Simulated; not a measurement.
## Elastic constants of Ga2SbAs: input and output

The calculation used DFT PBEsol, scalar-relativistic, plane waves, PAW.

Launched with:
```bash
dft run input.yaml --threads 2 --pin off --max-ram 6144MiB --backend cpu --events-out ev --progress --plain --runs-dir out
```

Input (bare energies are in eV):
```yaml
crystal:
  lattice:
    - [4.1511668263, 0.0, 0.0]
    - [-2.0755834132, 3.5950159269, 0.0]
    - [0.0, 0.0, 6.8545816145]
  atoms:
    - { symbol: Ga, position: [0.0, 0.0, 0.485798205] }
    - { symbol: Ga, position: [0.6666666667, 0.3333333333, 0.0161223123] }
    - { symbol: Sb, position: [0.0, 0.0, 0.8728866528] }
    - { symbol: As, position: [0.6666666667, 0.3333333333, 0.3749928298] }
basis:
  ecutwfc: 420
kpoints:
  mp_grid: { grid: [12, 12, 6] }
hamiltonian:
  xc: pbesol
scf:
  occupations: { method: fermi_dirac, width: 0.15 }
output:
  forces: true
  stress: true
  eigenvalues: true
elastic:
  mode: relaxed_ion
  amplitude: 0.005
  stencil: two_point
```

From the output:
```
--- Elastic constants: 3 strain directions × 2 members + reference (group order 6) ---
  dense FFT box of the reference and of every strained cell: 30×30×48
  strains applied: 11, 33, 23; error gains: componentwise 1.00 (the most a stress slope's error grows in a printed constant), spectral 1.41 (1 for all six strains in a standard setting)
  reference relaxed by the batch: 3 steps; max|allowed force component| 5.61e-4 eV/Å at the deck's positions, 4.31e-5 at the last accepted step, 4.32e-5 by the solve of record
  largest displacement 3.5e-5 Å; the constants are those of the deck's cell at these positions:
  atoms:
    - { symbol: Ga, position: [-3.700743415524894e-17, 2.187532433679136e-33, 0.4857991438626906] }
    - { symbol: Ga, position: [0.6666666666666665, 0.3333333333333333, 0.016127379191346585] }
    - { symbol: Sb, position: [-3.700743415524894e-17, -1.3125194601985133e-33, 0.8728857270980461] }
    - { symbol: As, position: [0.6666666666666665, 0.3333333333333333, 0.37498774974791627] }
  C = ∂σ_k/∂η_j (tension-positive GPa; Voigt order 11 22 33 23 13 12):
       104.418     38.437     26.949      0.009     -0.000     -0.000
        38.437    104.418     26.949     -0.009      0.000     -0.000
        26.953     26.953    127.268      0.000      0.000     -0.000
         0.010     -0.010     -0.000     27.813     -0.000      0.000
        -0.000      0.000     -0.000     -0.000     27.813      0.010
         0.000     -0.000      0.000      0.000      0.009     32.991
  reference stress σ⁰ (GPa):      0.004      0.004      0.003      0.000     -0.000      0.000
  C* (energy form; C + prestress term) asymmetry max|C*_kj − C*_jk| = 3.860e-3 GPa — a small one proves nothing (zero by symmetry where the batch's group is 432, −43m or m−3m); a large one is finite-difference/SCF noise where every solve ...
  moduli (Voigt/Reuss/Hill, GPa): K = 57.86/57.77/57.82   G = 33.97/32.62/33.30   E = 83.80   ν = 0.258
  mechanically stable: yes (min eigenvalue of sym C = 27.81 GPa)
  strain η (Voigt 11):  stress-route row diagonal C_11 = 104.42 GPa, energy-path curvature d²(F+E_count+ΔE)/dδ²/Ω₀ = 104.44 GPa
         δ    σ_11 (GPa) F (eV) n_scf n_hpsi n_pw
    -5.000e-3      -0.5253      -18708.2111647       5  110742   2012   relax 5 steps, max|allowed force component| 5.78e-6 eV/Å
     5.000e-3       0.5189      -18708.2111599       5  112683   2027   relax 5 steps, max|allowed force component| 3.60e-6 eV/Å
  strain η (Voigt 33):  stress-route row diagonal C_33 = 127.27 GPa, energy-path curvature d²(F+E_count+ΔE)/dδ²/Ω₀ = 127.27 GPa
         δ    σ_33 (GPa) F (eV) n_scf n_hpsi n_pw
    -5.000e-3      -0.6416      -18708.2109778       5   45989   2012   relax 3 steps, max|allowed force component| 1.37e-5 eV/Å
     5.000e-3       0.6310      -18708.2109754       5   45763   2028   relax 3 steps, max|allowed force component| 2.60e-5 eV/Å
  strain η (Voigt 23):  stress-route row diagonal C_44 = 27.81 GPa, energy-path curvature d²(F+E_count+ΔE)/dδ²/Ω₀ = 27.83 GPa
         δ    σ_23 (GPa) F (eV) n_scf n_hpsi n_pw
    -5.000e-3      -0.1391      -18708.2117710       5  115004   2017   relax 3 steps, max|allowed force component| 1.87e-5 eV/Å
     5.000e-3       0.1390      -18708.2117709       5  116445   2017   relax 3 steps, max|allowed force component| 4.82e-5 eV/Å
```

Time: 20 min on 2 threads of Arm Neoverse V2 (shared host), peak memory 1.1 GiB.

The cell was built by swapping an element in a database structure (itself possibly hypothetical) and relaxing; it need not be the stable form of this composition. In a metal, frequencies and elastic constants depend on the k mesh and the smearing, soft modes and shear constants most. Spin–orbit coupling is left out, which matters for heavy elements. A semilocal functional can close a gap that the real compound has.